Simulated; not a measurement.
# Ge started on a N site in β-Si3N4, 42 atoms, charge 0 (first site at 0.700, 0.670, 0.417 in fractions of the cell)

All numbers come from an electronic-structure code (PAW, plane waves, no spin–orbit coupling) at the single k point (¼, ¼, ¼) without its symmetry partners. The atoms were relaxed with PBEsol in a fixed cell; other functionals are single points on those atoms unless said otherwise. The valence top and gap of the host come from its small cell on a dense mesh, with the band extrema sought between the mesh points, lined up by the mean potential, PBEsol gap 4.19 eV, r²SCAN gap 4.98 eV.

Cell: a = 7.625 Å, b = 7.625 Å, c = 8.731 Å, α = 90.00°, β = 90.00°, γ = 120.00°.

Nearest atoms after relaxation, from the placed atom (for vacancies from the middle of the vacant sites): Si at 2.28 Å, Si at 2.30 Å, Si at 2.33 Å, N at 2.65 Å, N at 2.73 Å, Si at 2.77 Å, N at 2.83 Å, N at 2.88 Å.

Chemical potentials μ are those of reference phases of the elements at zero temperature by the same functional (the usual solids, diamond for C, grey Sn, and the molecules H2, N2, O2, F2, Cl2, Br2 and S8).

| functional | E(defect) − E(host) − Σ nμ + q·E_VBM (eV) | monopole (eV) | alignment (eV) | formation energy at E_F = VBM (eV) | moment (μB) | wall time, shared host |
| --- | --- | --- | --- | --- | --- | --- |
| PBEsol | 7.94 | 0.00 | 0.00 | 7.94 | 1.0 | 120 s on 7 threads of Neoverse-V2 (relaxation) |
| r²SCAN | 8.78 | 0.00 | 0.00 | 8.78 | 1.0 | 27 s on 7 threads of Neoverse-V2 |

r²SCAN one-electron levels near the gap (the ten most localised at most), from the host's valence top:

```csv
level (eV),spin,filling,atoms sharing it,element of the atom with most weight
0.10,up,1.00,8.2,Ge
0.26,down,1.00,7.6,Ge
0.79,up,1.00,8.5,Ge
0.95,down,1.00,8.2,Ge
1.12,up,1.00,8.2,Ge
2.10,down,0.00,7.9,Ge
4.69,up,0.00,13.1,spread
4.76,down,0.00,12.9,spread
4.88,up,0.00,12.3,Ge
5.12,down,0.00,14.3,spread
```

All elements are taken at their own reference at once; growth conditions shift these energies, within the limits that competing phases set.

One k point and a cell of this size can leave errors of several tenths of an eV in such numbers.
